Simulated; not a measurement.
Write the native input for the program that does the following.

- Task: relaxation of cell and atoms
- Functional: LDA
- Potentials or basis: built-in PAW
- Cutoff: 420 eV (not typed: the program's choice for these potentials)
- k mesh: 16 × 9 × 7
- Occupations: fermi-dirac, width 0.05 eV
- Spin: no spin polarisation
- Target pressure: 5 GPa
- Target pressure (GPa): 5

The system is B.

```
B
1.0
     1.62456    0.00000    0.00000
     0.00000    2.86615    0.00000
     0.00000    0.00000    3.91440
B
2
Direct
  0.00000 0.50000 0.60926
  0.50000 0.00000 0.39074
```

The cell was built by a generator and needn't be a form met in nature.

The input as run:

input.yaml

```yaml
crystal:
  lattice:
    - [1.62456, 0.0, 0.0]
    - [0.0, 2.86615, 0.0]
    - [0.0, 0.0, 3.9144]
  atoms:
    - { symbol: B, position: [0.0, 0.5, 0.60926] }
    - { symbol: B, position: [0.5, 0.0, 0.39074] }
hamiltonian:
  xc: lda
  pseudopotentials: { kind: paw }
kpoints:
  mp_grid: { grid: [16, 9, 7] }
scf:
  occupations: { method: fermi_dirac, width: 0.05 }
output:
  forces: true
  stress: true
  eigenvalues: true
relax:
  f_tol: 0.01
  max_steps: 40
  cell: { stress_tol: 0.05, p_target: 5.0 }
```

Potentials or basis: built-in PAW.

The run is started by

```console
$ dft run input.yaml --threads 2 --pin off --max-ram 5632MiB --backend cpu --events-out ev --progress --plain --runs-dir out
```

Results of the run:

| Property | Result |
| --- | --- |
| Relaxed volume | 7.69 Å³/atom |
| Relaxed cell | a = 1.609 Å, b = 2.796 Å, c = 3.420 Å, α = 90.00°, β = 90.00°, γ = 90.00° |
| Space group after relaxing (to 0.05 Å) | Pmmn (No. 59) |
| Energy change on relaxing (the enthalpy is what falls) | -9.9 meV/atom |
| Ionic steps | 11 |
| Pressure after relaxing | 5.0 GPa |
| Band gap on the k mesh | none (metal or under the smearing width) |

Caveat: the volume moved by over 15 %; the plane-wave basis is chosen anew once the cell has moved, so the energies of steps on either side of that aren't comparable; the pressure holds a Pulay correction of +0.4 GPa for the finite cutoff; the PAW data sets come from PBE, with cores solved anew for the run's functional, which leaves a small shift of forces and pressure.

Wall time 8.2 s on 2 threads of Arm Neoverse V2 (shared host), peak memory 0.29 GiB.
